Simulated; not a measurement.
# Energy ranking of ZrSi₄Ru structures

These are results of DFT PBE, scalar-relativistic, plane waves, PAW, not measurements. Settings: cutoff 420 eV, Γ-centred meshes spaced at most about 0.3 Å⁻¹, and about 0.25 Å⁻¹ or finer for metals (2π included), Gaussian smearing. Spin is collinear in cells that carry moments; the others ran without spin or lost their moments.

Formation energies are uncorrected and refer to the elements' standard structures at the same level.

Temperature and zero-point effects are left out. Only the structures computed here compete, so a lower one can exist. The k mesh leaves some 4 meV/atom of noise in the energy of each metallic cell. Another magnetic order may lie lower.

Invented guesses were relaxed alike, and ends that match in structure, energy and magnetic state were merged. ΔE counts from the first row. Coordination counts Si atoms around Ru and Zr (those within 1.25 times the shortest such distance or 1.15 times the sum of covalent radii, 1.27 where that leaves under three). The ends were matched against large subsets of the Crystallography Open Database and the Materials Project, so a missing match doesn't prove that a structure is unreported.

```json
{"#": "1", "reached from": "NbMoSe4 type (P-6m2)", "type and space group": "P-6m2 (No. 187)", "atoms": "6", "Å³/atom": "15.5", "coordination": "Zr 6, Ru 6", "ΔE (meV/atom)": "0", "gap on mesh (eV)": "0.00", "moments": "none", "in databases": "no match"}
{"#": "2", "reached from": "random cell", "type and space group": "P6/mmm (No. 191)", "atoms": "6", "Å³/atom": "14.9", "coordination": "Zr 12, Ru 12", "ΔE (meV/atom)": "3", "gap on mesh (eV)": "0.00", "moments": "none", "in databases": "no match"}
{"#": "3", "reached from": "DyHoAl4 type (F-43m)", "type and space group": "F-43m (No. 216)", "atoms": "6", "Å³/atom": "14.5", "coordination": "Zr 12, Ru 12", "ΔE (meV/atom)": "221", "gap on mesh (eV)": "0.00", "moments": "none", "in databases": "no match"}
{"#": "4", "reached from": "random cell", "type and space group": "P6/mmm (No. 191)", "atoms": "6", "Å³/atom": "30.0", "coordination": "Zr 8, Ru 2", "ΔE (meV/atom)": "1528", "gap on mesh (eV)": "0.00", "moments": "parallel, 1.4 μB", "in databases": "no match"}
```

The first two are tied within the noise. The first: Space group P-6m2 (No. 187), hexagonal, a = 2.979 Å, c = 12.082 Å. Zr is surrounded by 6 Si at 2.85 Å and 6 Zr at 2.98 Å; Si on its first site is surrounded by 3 Ru at 2.47 Å, 3 Si at 2.63 Å and 6 Si at 2.98 Å; Si on its second site has 3 Si at 2.63 Å, 3 Zr at 2.85 Å and 6 Si at 2.98 Å; Ru is surrounded by 6 Si at 2.47 Å and 6 Ru at 2.98 Å. Its energy over the elements is −0.16 eV/atom. Whether it is stable depends on the other phases of the system, which aren't compared here. An observed structure of this formula, if there is one, may be missing.

```
CELL_PARAMETERS angstrom
2.97936 0.00000 0.00000
-1.48968 2.58020 0.00000
0.00000 0.00000 12.08182
ATOMIC_POSITIONS crystal
Zr 0.00000 0.00000 0.50000
Si 0.66667 0.33333 0.14707
Si 0.33333 0.66667 0.31204
Si 0.33333 0.66667 0.68796
Si 0.66667 0.33333 0.85293
Ru 0.00000 0.00000 0.00000
```

The second: Space group P6/mmm (No. 191), hexagonal, a = 4.166 Å, c = 5.951 Å. Zr has 12 Si at 2.96 Å and 2 Ru at 2.98 Å; Si has 4 Si at 2.41–2.49 Å, 3 Ru at 2.71 Å and 3 Zr at 2.96 Å; Ru has 12 Si at 2.71 Å and 2 Zr at 2.98 Å. Counting Si atoms around Ru and Zr, the first has Zr 6, Ru 6 and the second has Zr 12, Ru 12. The second holds Si–Si nets (shortest 2.41 Å); in the first the shortest Si–Si distance is 2.63 Å, near bonding range too. Cells relaxed within their symmetry can be saddle points.
